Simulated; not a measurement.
**Energy ranking of Ge₃Te₂O structures**

All numbers below come from DFT PBE, scalar-relativistic, plane waves, PAW. Settings: cutoff 420 eV, Γ-centred meshes spaced at most about 0.3 Å⁻¹, and about 0.25 Å⁻¹ or finer for metals (2π included), Gaussian smearing. No spin polarisation.

Formation energies are uncorrected and refer to the elements' standard structures at the same level (O₂ as a molecule).

Temperature and zero-point effects are left out. Only the structures computed here compete, so a lower one can exist. Weakly bound directions are ill-defined at this level, which has no dispersion term (P4/nmm, Imm2, P-4m2, P6/mmm), and this can change margins and order among such cells. Spin–orbit coupling, which can matter for Te, is left out. Kohn–Sham gaps at this level usually fall short of measured ones. The missing spin–orbit coupling can work the other way here. The zero gap of R-3m at 29.1 Å³/atom, Imm2, Cmmm, P-3m1, P-4m2 may come from the functional, which often closes small gaps. The reference form of Te is held partly by dispersion forces, which this level lacks.

Invented guesses were relaxed alike, and ends that match in structure were merged. ΔE counts from the first row. Coordination counts Ge or Te atoms around O (for each partner element, those within 1.25 times its shortest distance or 1.15 times the sum of covalent radii, where it is the nearest in units of that sum or under 1.3; the shortest distance is added where it exceeds 1.18 times the sum of covalent radii). The ends were matched against large subsets of the Crystallography Open Database and the Materials Project, so a missing match doesn't prove that a structure is unreported.

| # | reached from | type and space group | atoms | Å³/atom | coordination | ΔE (meV/atom) | gap on mesh (eV) | in databases |
| --- | --- | --- | --- | --- | --- | --- | --- | --- |
| 1 | a cell proposed by chemical analogy | P4/nmm (No. 129) | 12 | 26.6 | O 4 from 2.2 Å | 0 | 0.49 | no match |
| 2 | NaCu3Te2 type (R-3m) | R-3m (No. 166) | 6 | 29.1 | O 2 | 45 | 0.00 | no match |
| 3 | Er2CuSi3 type (Imm2) | Imm2 (No. 44) | 6 | 24.6 | O 3 | 82 | 0.00 | no match |
| 4 | LaNi3Rh2 type (Cmmm) | Cmmm (No. 65) | 6 | 26.5 | O 2 | 99 | 0.00 | no match |
| 5 | Sn2GeTe3 type (P-3m1) | P-3m1 (No. 164) | 6 | 21.7 | O 6 from 2.5 Å | 171 | 0.00 | no match |
| 6 | Zr2Sb3Pd type (P-4m2) | P-4m2 (No. 115) | 6 | 21.6 | O 4 from 2.3 Å | 350 | 0.00 | no match |
| 7 | random cell | Immm (No. 71) | 6 | 22.9 | O 2 | 458 | 0.00 | no match |
| 8 | Ce2AlFe3 type (R-3m) | R-3m (No. 166) | 6 | 21.4 | O 6 from 2.6 Å | 482 | 0.00 | no match |
| 9 | TmB2Ru3 type (P6/mmm) | P6/mmm (No. 191) | 6 | 22.8 | O 6 from 3.0 Å | 816 | 0.00 | no match |

The lowest: Space group P4/nmm (No. 129), tetragonal, a = 4.142 Å, c = 18.588 Å. Ge on its first site has 5 Te at 2.80–2.95 Å and 1 Te at 3.38 Å; Ge on its second site has 1 Te at 2.76 Å and 4 Te at 2.95 Å; Ge on its third site has 4 O at 2.22 Å; around Te on its first site lie 1 Ge at 2.76 Å, 4 Ge at 2.95 Å and 1 Ge at 3.38 Å; O has 4 Ge at 2.22 Å and 4 O at 2.93 Å; 1 more site not described. Its energy over the elements is −0.290 eV/atom. It lies below the elements, which doesn't yet make it stable against other compounds or structures. An observed structure of this formula, if there is one, may be missing.

```
Ge Te O
1.0
     4.14212    0.00000    0.00000
     0.00000    4.14212    0.00000
     0.00000    0.00000   18.58805
Ge Te O
6 4 2
Direct
  0.00000 0.50000 0.60020
  0.00000 0.50000 0.26991
  0.00000 0.50000 0.95699
  0.50000 0.00000 0.04301
  0.50000 0.00000 0.39980
  0.50000 0.00000 0.73009
  0.00000 0.50000 0.41835
  0.00000 0.50000 0.75092
  0.50000 0.00000 0.58165
  0.50000 0.00000 0.24908
  0.50000 0.50000 0.00000
  0.00000 0.00000 0.00000
```

The second: Space group R-3m (No. 166), trigonal, a = 4.515 Å, c = 29.645 Å. Around Ge on a site of symmetry -3m lie 6 Te at 3.08 Å; Ge on a site of symmetry 3m has 1 O at 1.82 Å and 3 Te at 3.00 Å; Te has 6 Ge at 3.00–3.08 Å; O is surrounded by 2 Ge at 1.82 Å. Counting Ge or Te atoms around O, the first has O 4 from 2.2 Å and the second has O 2. Cells relaxed within their symmetry can be saddle points. Some types were kept out of the candidates beforehand, so the set may lack a known form.
